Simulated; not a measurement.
Input

```yaml
crystal:
  lattice:
    - [-1.3936936502, 1.3936936502, 1.3936936502]
    - [1.3936936502, -1.3936936502, 1.3936936502]
    - [1.3936936502, 1.3936936502, -1.3936936502]
  atoms:
    - { symbol: Mn, position: [0.0, 0.0, 0.0], spin: 1.159 }
hamiltonian:
  xc: r2scan
  pseudopotentials:
    kind: paw
    paw:
      Mn: "pseudopotentials/Mn.paw"
basis:
  ecutwfc: 500
  fft_grid_basis: typed
kpoints:
  mp_grid: { grid: [8, 8, 8], shift: [0, 0, 0] }
magnetization:
  spin_polarized: true
scf:
  occupations: { method: fermi_dirac, width: 0.1 }
output:
  write_density: true
  write_potential: true
  elf: true
  volumetric_format: npy
```

Output

```
Engine: dft, aarch64-unknown-linux-gnu
Pseudopotentials: kind: paw
Pseudopotential: Mn, paw, valence charge 15, recommended cutoff 500 eV (meta_gga) 
Functional definition: r2SCAN
  parameter k0 = 0.174
  parameter k1 = 0.065
  parameter a1 = 4.9479
  exchange = r2scan_x(k0 = k0, k1 = k1, a1 = a1)
  correlation = r2scan_c
Crystal: 1 atoms, lattice volume = 10.828 Å³
Basis set: ecut = 500 eV, 249 PW (Γ), exchange–correlation on 72×72×72 points (64 copies of the dense FFT grid, shifted against one another)
Bands: 13, of which v1, the nominal top of the filled ones, is band 8 counted from 1 (7 counted from 0)
Symmetry: 48 space group operations
Space group: Im-3m (ITA 229), of the structure as read, at distance tolerance 2.2e-5 Å
Magnetic group: BNS 229.140 (UNI 1642), of the structure as read, at distance tolerance 2.2e-5 Å
k-points: 29 of 512
Non-local potential: Mn, projectors of the file, l = 0: 3, l = 1: 2, l = 2: 3, l = 3: 1
PAW form: soft (Blöchl's): semilocal exchange-correlation on the pseudo side does not see the compensation charge
PAW frozen core: Mn, regenerated for the run's functional (the file was generated under x = pbe(κ = 0.804, μ = 0.2195149727645171), c = pbe(β = 0.06672455060314922))
PAW one-centre angular grid: Mn, 590 points (default); XC on 160 Gauss nodes
Initial density: superposition of atomic densities (chi_scale 0.1, normalization cell)
Starting moments: Σ|m| = 1.159 μB on 1 of 1 site
Initial wavefunctions: pseudopotential atomic-orbital guess
Functional: x = r2scan, c = r2scan; τ floored in thin density (d = 2e-4 eV/Å³)
SCF iter   1: F=—  HF=-3904.085699 eV  |F-HF|=—  |Δ(HF+E_count)|=         —  Δρ=1.04e-1 (↑1.04e-1 ↓9.88e-2)  dr2=3.08e0  dr2_τ=8.68e-3  dr2_m=1.37e-2  M=0.961 μB ∫|m|=0.973 μB  β_m=1.00  ethr=3.10e-3  ⟨swp⟩=4.6  Hψ=3553  notcnv=0
Mixer restart at iter 1: flushing history
SCF iter   2: F=—  HF=-3902.695659 eV  |F-HF|=—  |Δ(HF+E_count)|=    1.39e0  Δρ=2.71e-2 (↑2.71e-2 ↓2.07e-2)  dr2=2.84e-2  dr2_τ=9.24e-3  dr2_m=2.68e-2  M=1.001 μB ∫|m|=1.061 μB  β_m=1.00  ethr=3.10e-3  ⟨swp⟩=3.0  Hψ=2010  notcnv=0  defer=4  κ⁻¹=1.0e0(r=1)
SCF iter   3: F=—  HF=-3903.030945 eV  |F-HF|=—  |Δ(HF+E_count)|=         —  Δρ=1.35e-2 (↑1.33e-2 ↓1.35e-2)  dr2=1.74e-2  dr2_τ=4.12e-4  dr2_m=1.09e-3  M=0.996 μB ∫|m|=1.075 μB  β_m=1.00  ethr=1.89e-4  ⟨swp⟩=2.8  Hψ=1639  notcnv=0  defer=4
Mixer restart at iter 3: flushing history
SCF iter   4: F=—  HF=-3903.234432 eV  |F-HF|=—  |Δ(HF+E_count)|=   2.03e-1  Δρ=1.07e-2 (↑1.07e-2 ↓9.77e-3)  dr2=1.40e-2  dr2_τ=2.93e-4  dr2_m=5.48e-4  M=1.003 μB ∫|m|=1.093 μB  β_m=1.00  ethr=1.16e-4  ⟨swp⟩=2.2  Hψ=1285  notcnv=0  defer=4  κ⁻¹=1.0e0(r=1)
SCF iter   5: F=—  HF=-3903.417380 eV  |F-HF|=—  |Δ(HF+E_count)|=   1.83e-1  Δρ=5.92e-3 (↑5.69e-3 ↓5.92e-3)  dr2=6.56e-3  dr2_τ=1.22e-4  dr2_m=4.80e-5  M=1.012 μB ∫|m|=1.106 μB  β_m=1.00  ethr=9.36e-5  ⟨swp⟩=2.4  Hψ=1376  notcnv=0  defer=4  κ⁻¹=2.4e-1(r=2)
SCF iter   6: F=—  HF=-3903.521537 eV  |F-HF|=—  |Δ(HF+E_count)|=   1.04e-1  Δρ=2.70e-3 (↑2.70e-3 ↓2.41e-3)  dr2=1.78e-3  dr2_τ=4.50e-6  dr2_m=2.33e-5  M=1.014 μB ∫|m|=1.108 μB  β_m=1.00  ethr=4.37e-5  ⟨swp⟩=2.2  Hψ=1504  notcnv=0  defer=4  κ⁻¹=2.4e-2(r=3)
SCF iter   7: F=—  HF=-3903.543274 eV  |F-HF|=—  |Δ(HF+E_count)|=   2.17e-2  Δρ=1.73e-3 (↑1.73e-3 ↓5.21e-4)  dr2=3.30e-4  dr2_τ=1.10e-6  dr2_m=6.74e-5  M=1.013 μB ∫|m|=1.110 μB  β_m=1.00  ethr=1.19e-5  ⟨swp⟩=2.3  Hψ=1400  notcnv=0  defer=4  κ⁻¹=9.6e-3(r=4)
SCF iter   8: F=—  HF=-3903.545104 eV  |F-HF|=—  |Δ(HF+E_count)|=   1.83e-3  Δρ=8.02e-4 (↑8.02e-4 ↓3.95e-4)  dr2=1.10e-4  dr2_τ=2.11e-7  dr2_m=8.22e-6  M=1.014 μB ∫|m|=1.112 μB  β_m=1.00  ethr=2.20e-6  ⟨swp⟩=2.0  Hψ=962  notcnv=0  defer=4  κ⁻¹=1.6e-3(r=5)
SCF iter   9: F=—  HF=-3903.546439 eV  |F-HF|=—  |Δ(HF+E_count)|=   1.33e-3  Δρ=2.17e-4 (↑2.17e-4 ↓3.77e-5)  dr2=4.05e-6  dr2_τ=2.54e-8  dr2_m=8.72e-7  M=1.014 μB ∫|m|=1.115 μB  β_m=1.00  ethr=7.34e-7  ⟨swp⟩=2.5  Hψ=1183  notcnv=0  defer=4  κ⁻¹=4.6e-5(r=6)
SCF iter  10: F=—  HF=-3903.546493 eV  |F-HF|=—  |Δ(HF+E_count)|=   5.35e-5  Δρ=8.72e-5 (↑8.72e-5 ↓7.17e-5)  dr2=1.64e-6  dr2_τ=6.71e-9  dr2_m=3.95e-8  M=1.014 μB ∫|m|=1.115 μB  β_m=1.00  ethr=2.70e-8  ⟨swp⟩=2.3  Hψ=1168  notcnv=0  defer=4  κ⁻¹=1.3e-5(r=7)
SCF iter  11: F=—  HF=-3903.546531 eV  |F-HF|=—  |Δ(HF+E_count)|=   3.78e-5  Δρ=6.04e-5 (↑6.04e-5 ↓3.34e-5)  dr2=6.29e-7  dr2_τ=1.62e-9  dr2_m=2.38e-8  M=1.014 μB ∫|m|=1.115 μB  β_m=1.00  ethr=1.09e-8  ⟨swp⟩=2.3  Hψ=1222  notcnv=0  defer=4  κ⁻¹=1.8e-6(r=8)
SCF iter  12: F=—  HF=-3903.546545 eV  |F-HF|=—  |Δ(HF+E_count)|=   1.46e-5  Δρ=1.96e-5 (↑1.96e-5 ↓8.40e-6)  dr2=5.49e-8  dr2_τ=1.26e-10  dr2_m=3.49e-9  M=1.014 μB ∫|m|=1.116 μB  β_m=1.00  ethr=4.19e-9  ⟨swp⟩=2.0  Hψ=1207  notcnv=0  defer=4  κ⁻¹=2.0e-7(r=8)
SCF iter  13: F=—  HF=-3903.546546 eV  |F-HF|=—  |Δ(HF+E_count)|=   7.91e-7  Δρ=1.85e-6 (↑1.85e-6 ↓1.44e-6)  dr2=1.53e-10  dr2_τ=2.42e-11  dr2_m=6.10e-11  M=1.014 μB ∫|m|=1.116 μB  β_m=1.00  ethr=3.66e-10  ⟨swp⟩=2.0  Hψ=1227  notcnv=0  defer=4  κ⁻¹=1.7e-8(r=8)
SCF iter  14: F=-3903.546546 eV  HF=-3903.546546 eV  |F-HF|=7.28e-9  |Δ(HF+E_count)|=   5.36e-8  Δρ=6.82e-6 (↑6.82e-6 ↓4.70e-6)  dr2=1.05e-8  dr2_τ=2.84e-11  dr2_m=1.22e-10  M=1.014 μB ∫|m|=1.116 μB  ethr=1.02e-12  ⟨swp⟩=1.6  Hψ=2282  notcnv=0
SCF 1 converged in 14 iterations: F = -3903.546546 eV  dr2 = 1.05e-8
this state was not tested for a lower state beside it, because the mixer in use, unlike msr1, does not test its closes by its own steps (another_mixer; see scf.mixing.algorithm and scf.lower_state_search)
SCF converged after 14 iterations
Magnetization: 1.0143 μB (8.0072 up, 6.9928 down)
Absolute magnetization: 1.1161 μB (∫|ρ↑−ρ↓|, with the PAW one-centre terms)
Spin contamination: 0.0264 ħ² per cell (⟨S²⟩ above its minimum at these occupations)
Per-site moments (μB) at R_I (Å): [(1.058519850932738, 0.9957536375871672)]
Free energy (F): -3903.546546 eV
Harris-Foulkes:  -3903.546546 eV  (|F-HF|=7.28e-9)
Internal energy: -3903.494508 eV  (E = F + TS)
E sigma→0 (E₀):  -3903.520527 eV
Entropy (-TS):   -0.052038 eV (-52.038 meV/atom)
Fermi energy:    20.100361 eV
--- Per-component energies (eV) ---
  E_band       = -178.662201
  E_kinetic    = 308.047389
  E_local      = -1569.688902  (includes V_loc(G=0)·N_el)
  E_nonlocal   = 238.325617
  E_hartree    = 653.198446
  E_xc         = -111.708934
  E_vxc        = -164.666749  (∫ρ·V_xc dr)
  E_paw        = -1306.353181  (= ΣΔE_a)
  E_vpaw       = -308.391760  (= ΣTr[D̂ρ^β])
  E_aug_tail   = -0.000004  (compensation charges beyond the density's cutoff)
  E_vtau       = 11.310023  (kinetic-family band-sum trace: ∫τ·v_τ [+ j·A + Jᵃ·Aᵃ] dr)
  E_ewald      = -2115.031894
  E_core_change = -0.283043  (= ΣΔE_core)
  E_smearing   = -0.052038  (= −TS)
  E_closure    = -0.000000  (closes the sum)
  Σ components = -3903.546546   (vs F -3903.546546, Δ=0.00e0)
--- Band table (eV; the first three rows and the last of 58) ---
  k-point 0 ↑: bands = ["-63.0526", "-30.0491", "-30.0491", "-30.0491", "11.3175", "18.2576", "18.2576", "18.2576", "19.9453", "19.9453", "44.9957", "44.9957", "44.9957"]
  k-point 1 ↑: bands = ["-63.0290", "-30.1628", "-30.0851", "-30.0496", "12.0219", "18.0276", "18.2050", "18.6961", "19.7476", "19.9667", "42.5656", "44.3299", "45.1555"]
  k-point 2 ↑: bands = ["-62.9716", "-30.4328", "-30.1713", "-30.0509", "13.7630", "17.5011", "18.0156", "19.7088", "19.8470", "20.0474", "37.5783", "41.9508", "45.4505"]
  k-point 28 ↓: bands = ["-61.1195", "-28.9655", "-28.9655", "-28.9655", "16.1295", "16.1295", "22.6785", "22.6785", "22.6785", "31.3148", "31.3148", "31.3148", "38.3258"]
```

Launched by

```sh
dft run input.yaml --threads 4 --pin off --max-ram 8192MiB --backend cpu --events-out ev --progress --plain --runs-dir out
```

On 4 threads of Arm Neoverse V1 (shared host) this took about 1.9 s of wall time and 4.8 s of CPU time, with 0.28 GiB at the peak.
